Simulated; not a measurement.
An input:

```yaml
crystal:
  lattice:
    - [0.0, 2.4428720844, 2.4428720844]
    - [2.4428720844, 0.0, 2.4428720844]
    - [2.4428720844, 2.4428720844, 0.0]
  atoms:
    - { symbol: Sn, position: [0.0, 0.0, 0.0] }
hamiltonian:
  xc: pbe
  pseudopotentials:
    kind: paw
    paw:
      Sn: "pseudopotentials/Sn.paw"
basis:
  ecutwfc: 420
  fft_grid_basis: typed
kpoints:
  mp_grid: { grid: [18, 18, 18], shift: [0, 0, 0] }
magnetization:
  spin_polarized: false
scf:
  occupations: { method: fermi_dirac, width: 0.1 }
output:
  stress: true
```

Output

```
Engine: dft, x86_64-unknown-linux-gnu
Pseudopotentials: kind: paw
Pseudopotential: Sn, paw, valence charge 14, recommended cutoff 420 eV (normal) 
Functional definition: PBE
  parameter kappa = 0.804
  parameter beta = 0.06672455060314922
  exchange = pbe_x(kappa = kappa, mu = beta*pi^2/3)
  correlation = pbe_c(beta = beta)
Crystal: 1 atoms, lattice volume = 29.156 Å³
Basis set: ecut = 420 eV, 537 PW (Γ)
Bands: 11, of which v1, the nominal top of the filled ones, is band 7 counted from 1 (6 counted from 0)
Symmetry: 48 space group operations
Space group: Fm-3m (ITA 225), of the structure as read, at distance tolerance 3.1e-5 Å
k-points: 195 of 5832
Non-local potential: Sn, projectors of the file, l = 0: 2, l = 1: 2, l = 2: 2, l = 3: 2
PAW form: soft (Blöchl's): semilocal exchange-correlation on the pseudo side does not see the compensation charge
PAW one-centre angular grid: Sn, 590 points (default); XC on 64 Gauss nodes
Initial density: superposition of atomic densities (neutral atoms: chi_scale 0, normalization atom), corrected by the library's trained network
Initial wavefunctions: pseudopotential atomic-orbital guess
Functional: x = pbe(κ = 0.804, μ = 0.2195149727645171), c = pbe(β = 0.06672455060314922)
SCF iter   1: F=—  HF=-6024.153571 eV  |F-HF|=—  |Δ(HF+E_count)|=         —  Δρ=7.42e-4  dr2=1.65e-4  ethr=1.77e-3  ⟨swp⟩=5.0  Hψ=12472  notcnv=0
SCF iter   2: F=—  HF=-6024.153061 eV  |F-HF|=—  |Δ(HF+E_count)|=   5.10e-4  Δρ=4.94e-4  dr2=5.93e-5  ethr=1.18e-6  ⟨swp⟩=2.1  Hψ=4911  notcnv=0
SCF iter   3: F=—  HF=-6024.153089 eV  |F-HF|=—  |Δ(HF+E_count)|=   2.85e-5  Δρ=1.68e-4  dr2=9.86e-6  ethr=4.24e-7  ⟨swp⟩=2.0  Hψ=3483  notcnv=0
SCF iter   4: F=—  HF=-6024.153092 eV  |F-HF|=—  |Δ(HF+E_count)|=   2.47e-6  Δρ=3.81e-5  dr2=5.91e-7  ethr=7.04e-8  ⟨swp⟩=2.0  Hψ=2395  notcnv=0
iter 5 did not close the SCF: its close was put off for the readings that it lacked (scf_convergence_deferred on its scf_iter line)
SCF iter   5: F=-6024.153092 eV  HF=-6024.153092 eV  |F-HF|=5.06e-9  |Δ(HF+E_count)|=   2.39e-7  Δρ=4.14e-6  dr2=2.61e-9  ethr=4.22e-9  ⟨swp⟩=2.1  Hψ=3450  notcnv=0
SCF iter   6: F=-6024.153092 eV  HF=-6024.153092 eV  |F-HF|=4.17e-10  |Δ(HF+E_count)|=   5.45e-9  Δρ=8.89e-7  dr2=3.62e-10  ethr=1.87e-11  ⟨swp⟩=1.9  Hψ=6812  notcnv=0
SCF 1 converged in 6 iterations: F = -6024.153092 eV  dr2 = 3.62e-10
SCF converged after 6 iterations
Free energy (F): -6024.153092 eV
Harris-Foulkes:  -6024.153092 eV  (|F-HF|=4.17e-10)
Internal energy: -6024.133423 eV  (E = F + TS)
E sigma→0 (E₀):  -6024.143257 eV
Entropy (-TS):   -0.019669 eV (-19.669 meV/atom)
Fermi energy:    9.909395 eV
--- Per-component energies (eV) ---
  E_band       = -93.969844
  E_kinetic    = 185.091794
  E_local      = -872.104257  (includes V_loc(G=0)·N_el)
  E_nonlocal   = -32.836251
  E_hartree    = 536.921681
  E_xc         = -382.609282
  E_vxc        = -95.873762  (∫ρ·V_xc dr)
  E_paw        = -4134.336598  (= ΣΔE_a)
  E_vpaw       = -352.089897  (= ΣTr[D̂ρ^β])
  E_aug_tail   = -0.000000  (compensation charges beyond the density's cutoff)
  E_ewald      = -1324.260510
  E_smearing   = -0.019669  (= −TS)
  E_closure    = 0.000000  (closes the sum)
  Σ components = -6024.153092   (vs F -6024.153092, Δ=0.00e0)
--- Stress (GPa, compression-positive) ---
       -1.695693      -0.000000      -0.000000
       -0.000000      -1.695693      -0.000000
        0.000000       0.000000      -1.695693
  P = ⅓ Tr σ = -1.6957 GPa (-16.957 kbar)
```

The PBE equation of state behind this took 5.1 s of wall time on one thread (processor not recorded). The program was a development build.
